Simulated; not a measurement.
The calculation used DFT PBE, scalar-relativistic, plane waves, PAW. Settings: cutoff 420 eV, Γ-centred meshes spaced at most about 0.3 Å⁻¹, and about 0.25 Å⁻¹ or finer for metals (2π included), Gaussian smearing. Spin is collinear.

All energies are static (0 K, no zero-point motion).

Two relaxed structures of Mn3B2P:

1. (parallel moments up to 2.0 μB, with smaller opposite ones on B)

```
CELL_PARAMETERS angstrom
3.04145 0.00000 0.00000
-1.52073 2.63398 0.00000
0.00000 0.00000 7.77501
ATOMIC_POSITIONS crystal
Mn 0.33333 0.66667 0.21500
Mn 0.66667 0.33333 0.78500
Mn 0.00000 0.00000 0.50000
P 0.00000 0.00000 0.00000
B 0.33333 0.66667 0.64801
B 0.66667 0.33333 0.35199
```

2. (opposed moments near 1.7 μB on the magnetic atoms, averaged by element; signs in the order of the file + + + − − − 0 0 0 0 0 0)

```
CELL_PARAMETERS angstrom
2.92436 0.00000 0.00000
-1.46218 2.53257 0.00000
0.00000 0.00000 16.39759
ATOMIC_POSITIONS crystal
Mn 0.33333 0.66667 0.85772
Mn 0.66667 0.33333 0.14228
Mn 0.00000 0.00000 0.00000
Mn 0.33333 0.66667 0.35773
Mn 0.66667 0.33333 0.64228
Mn 0.00000 0.00000 0.50000
B 0.33333 0.66667 0.07403
B 0.66667 0.33333 0.92597
B 0.33333 0.66667 0.57403
B 0.66667 0.33333 0.42597
P 0.00000 0.00000 0.75000
P 0.00000 0.00000 0.25000
```

Task: Which magnetic state is lower, and by how much?

Result: Cell 2 is lower, by 17 meV/atom. The two are one arrangement of atoms in two magnetic states, so this is the energy between those states, with the strain that each brings. Cell 1 has space group P-3m1 (No. 164), 10.4 Å³/atom and no gap on its mesh; cell 2 has space group P-3m1 (No. 164), 10.1 Å³/atom and no gap. Both come from invented guesses.

For metals, differences of a few meV/atom aren't resolved. The magnetic state reached may not be the lowest.
